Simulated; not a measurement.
Computed with DFT PBE, scalar-relativistic, plane waves, PAW. All cells share a 420 eV cutoff and Γ-centred k meshes spaced about 0.3 Å⁻¹ or finer (0.25 for metals, 2π included). No spin polarisation.

Relaxed structures of Bi₂Se₃, with energies over the first row. Coordination counts Se atoms around Bi (those within 1.25 times the shortest such distance or 1.15 times the sum of covalent radii; a plus sign parts nearer from farther groups; the shortest distance is added where it is long for a bond; a slash parts the counts of unlike sites).

```
#                 form                     sites  V (Å³/atom)  coordination  ΔE (meV/atom)
1                P-3m1          Bi 2d; Se 2d, 1a         32.4          Bi 6              0
2  corundum type, R-3c            Bi 12c; Se 18e         32.3          Bi 6             59
3                 P3m1  Bi 1a, 1a; Se 1c, 1b, 1b         32.0      Bi 3+3/6             69
4                P-4m2          Bi 2g; Se 1a, 2g         28.4          Bi 7            119
```

A further structure, relaxed alike:

```
Bi Se
1.0
    10.59486    0.00000    0.00000
    -5.29743    9.17542    0.00000
     0.00000    0.00000    3.12785
Bi Se
4 6
Direct
  0.50000 0.00000 0.00000
  0.00000 0.50000 0.00000
  0.50000 0.50000 0.00000
  0.00000 0.00000 0.00000
  0.36079 0.18039 0.00000
  0.81961 0.18039 0.00000
  0.81961 0.63921 0.00000
  0.18039 0.36079 0.00000
  0.18039 0.81961 0.00000
  0.63921 0.81961 0.00000
```

Task: Place it among the others.

Result: It is the highest, 388 meV/atom above row 1, with space group P6/mmm (No. 191) and 30.4 Å³/atom. Counting Se atoms around Bi, this cell has Bi 4/6 from 3.3 Å and row 1 has Bi 6. Bi on a site of symmetry mmm is surrounded by 4 Se at 2.94 Å and 2 Bi at 3.13 Å; around Bi on a site of symmetry 6/mmm lie 2 Bi at 3.13 Å and 6 Se at 3.31 Å; Se has 2 Bi at 2.94 Å, 4 Se at 3.13–3.31 Å and 1 Bi at 3.31 Å.

No dispersion correction is applied, so the spacing and binding between layers, chains or molecules are poorly described (P-3m1, P3m1), and this can change margins and order among such cells. These runs have no spin–orbit coupling, which can matter for Bi. With atoms moved at random, row 1 and row 3 came back. Row 2, row 4 and the further cell had no clear such test and can be saddle points. The part of the Crystallography Open Database at hand lists Bi2Se3 in space groups No. 62, 166; no cell shown has one of them.

Wall-clock times, where recorded: PBE cell relaxation (5 runs, 5 to 10 atoms), 1.8 to 8.8 min each on one thread; PBE phonon run, 8.9 min on 3 threads. They ran on Arm Neoverse V1. Launch command of the longest: `dft run input.yaml --threads 3 --pin off --max-ram 7680MiB --backend cpu --events-out ev --progress --plain --runs-dir out`. The times give a sense of scale, and aren't a controlled comparison. The hosts were shared, and the program was a development build.
